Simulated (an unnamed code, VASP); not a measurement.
**One calculation of Zn, two programs**

Contents of INCAR:

```
SYSTEM = Zn
PREC = Accurate
ENCUT = 600
EDIFF = 1E-6
ISMEAR = 0
SIGMA = 0.1
LREAL = .FALSE.
LASPH = .TRUE.
NELM = 100
ALGO = Normal
ISIF = 3
LWAVE = .FALSE.
LCHARG = .FALSE.
GGA = PS
IBRION = 2
NSW = 90
EDIFFG = -0.04
```

Contents of KPOINTS:

```
regular mesh
0
G
  6 6 6
  0 0 0
```

Contents of POSCAR:

```
Zn
1.0
    4.6353064685      0.0000000000      0.0000000000
   -2.3176532342      4.0142931560      0.0000000000
    0.0000000000      0.0000000000      2.8416444002
Zn
3
Direct
    0.0000000000      0.0000000000      0.0000000000
    0.3333333333      0.6666666667      0.5000000000
    0.6666666667      0.3333333333      0.5000000000
```

Input for the unnamed code:

```yaml
crystal:
  lattice:
    - [4.6353064685, 0.0, 0.0]
    - [-2.3176532342, 4.014293156, 0.0]
    - [0.0, 0.0, 2.8416444002]
  atoms:
    - { symbol: Zn, position: [0.0, 0.0, 0.0] }
    - { symbol: Zn, position: [0.3333333333, 0.6666666667, 0.5] }
    - { symbol: Zn, position: [0.6666666667, 0.3333333333, 0.5] }
basis:
  ecutwfc: 420
kpoints:
  mp_grid: { grid: [6, 6, 6] }
hamiltonian:
  xc: pbesol
scf:
  occupations: { method: gaussian, width: 0.1 }
  lower_state_search: "off"
output:
  forces: true
  stress: true
  eigenvalues: true
relax:
  adjacent_minimum: "off"
  f_tol: 0.04
  max_steps: 70
  cell: { stress_tol: 0.4 }
```

Alike in both runs: task relaxation of cell and atoms; functional PBEsol; k mesh 6 × 6 × 6; occupations gaussian, width 0.1 eV; no spin polarisation.

```csv
,VASP,unnamed code
version,VASP 6.6.1,unnamed code
potentials or method,"VASP PAW PBE potentials, release 64 (Zn)","scalar-relativistic, plane waves, PAW"
plane-wave cutoff (eV),600,420
valence electrons in the cell,36,36
```

```csv
,VASP,unnamed code,unnamed code less VASP
"gap on the k mesh at the Fermi level, each at its own relaxed structure (eV)",none,none,-
relaxed volume (Å³/atom),14.78,14.64,-0.139
relaxed cell length with the largest relative difference (Å),4.471,4.452,-0.0188
energy change over the relaxation (meV/atom),-125,-129,-3.7
```

A gap of «none» marks a metal or a gap that the smearing closes.

Caveats: the k mesh is coarse (spacing up to 0.37 Å⁻¹), so the values aren't converged; the volume moved by over 15 %; the PAW data sets were made with another functional, which shifts forces and pressure a little (VASP).
